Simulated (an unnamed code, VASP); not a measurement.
C10H8 in VASP and in the unnamed code

```xyz
18
Lattice="16.8074 0.0000 0.0000 0.0000 15.5200 0.0000 0.0000 0.0000 11.0000" Properties=species:S:1:pos:R:3 pbc="T T T"
C     8.4037    8.4777    5.5000
C     7.1611    9.1625    5.5000
C     5.9710    8.4675    5.5000
C     5.9710    7.0525    5.5000
C     7.1611    6.3575    5.5000
C     8.4037    7.0423    5.5000
C    10.8365    8.4675    5.5000
C     9.6463    9.1625    5.5000
C     9.6463    6.3575    5.5000
C    10.8365    7.0525    5.5000
H     7.1650   10.2538    5.5000
H     5.0238    9.0071    5.5000
H     5.0238    6.5129    5.5000
H     7.1650    5.2662    5.5000
H    11.7837    9.0071    5.5000
H     9.6425   10.2538    5.5000
H     9.6425    5.2662    5.5000
H    11.7837    6.5129    5.5000
```

Alike in both runs: functional PBE; dispersion D3(BJ); k mesh 1 × 1 × 1; no spin polarisation.

The unnamed code relaxed the structure, and its values are those at the end. VASP's run is a single point on that final structure, the one shown.

```csv
,VASP,unnamed code
version,VASP 6.6.1,unnamed code
potentials or method,"VASP PAW PBE potentials, release 64 (C, H)","scalar-relativistic, plane waves, PAW"
plane-wave cutoff (eV),520,420
occupations,"gaussian, width 0.01 eV",fixed
valence electrons in the cell,48,48
```

```tsv
	VASP	unnamed code	unnamed code less VASP
gap on the k mesh at the Fermi level (eV)	3.39	3.39	+0.001
least direct gap on the mesh (eV)	3.39	3.39	+0.001
rms of the force components (eV/Å)	0.017	0.002	-0.0149
dispersion energy (meV/atom)	-32.1	-32.1	0.00
```

The unnamed code warned: «near_symmetry_operation_missed_by_atoms».

A hybrid or GW would open this gap; PBE tends to underestimate it.

Time and hardware:

|  | VASP | unnamed code |
| --- | --- | --- |
| wall time | not given | 99 s |
| run on | 1 core | 8 threads |
| processor | Intel Xeon 6975P-C (Granite Rapids) | AMD EPYC (Zen 3) |
| launch command | `mpirun -np 1 vasp_gam > vasp.out` | `dft run input.yaml --threads 8 --pin off --max-ram 14336MiB --backend cpu --events-out ev --progress --plain --runs-dir out` |

Each time is that of a single run on a shared host, so it is rough. The unnamed code's time covers its whole relaxation, of 5 steps. The unnamed code was a development build. These times show the scale of the cost.
